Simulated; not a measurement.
# Stability checks on a candidate for RbAlH4

The structure comes from a generated guess, relaxed at this level; another structure or a mixture of phases may lie lower.

All numbers below come from DFT PBE, scalar-relativistic, plane waves, PAW. Plane waves to 420 eV, an 8×8×6 mesh through Γ for the 6-atom cell and 0.02 eV Gaussian smearing; no spin polarisation.

```
Rb Al H
1.0
     3.66044    0.00000    0.00000
     0.00000    3.66044    0.00000
     0.00000    0.00000    5.76627
Rb Al H
1 1 4
Direct
  0.50000 0.50000 0.50000
  0.00000 0.00000 0.00000
  0.00000 0.00000 0.71044
  0.50000 0.00000 0.00000
  0.00000 0.50000 0.00000
  0.00000 0.00000 0.28956
```

The zero of energy is the elements' standard structures at the same level (H₂ as a molecule); no fitted shifts are applied.

Problem. These tests were run: energy against the elements; random kick, then relaxation without symmetry; phonons on a 2×2×1 q mesh. What do they show?

Solution.

```csv
test,result
energy against the elements,−0.152 eV/atom
"random kick, then relaxation without symmetry",returns
phonons on a 2×2×1 q mesh,imaginary modes down to 62i cm⁻¹
```

It fails one test: phonons on a 2×2×1 q mesh. So it isn't even a local minimum.

With hydrogen, zero-point motion can shift formation energies by some tens of meV/atom. The kick test ran on a coarse mesh. The run for the phonons used an 8×8×6 k mesh.

Wall-clock times, where recorded: PBE single point (6 atoms), 2.3 s; PBE cell relaxation (3 runs, 6 atoms), 4.9 to 23 s each; PBE phonon run, 6.2 min. They ran on one thread of Arm Neoverse V1. The times give a sense of scale, and aren't a controlled comparison. The hosts were shared with other jobs. The program was a development build.
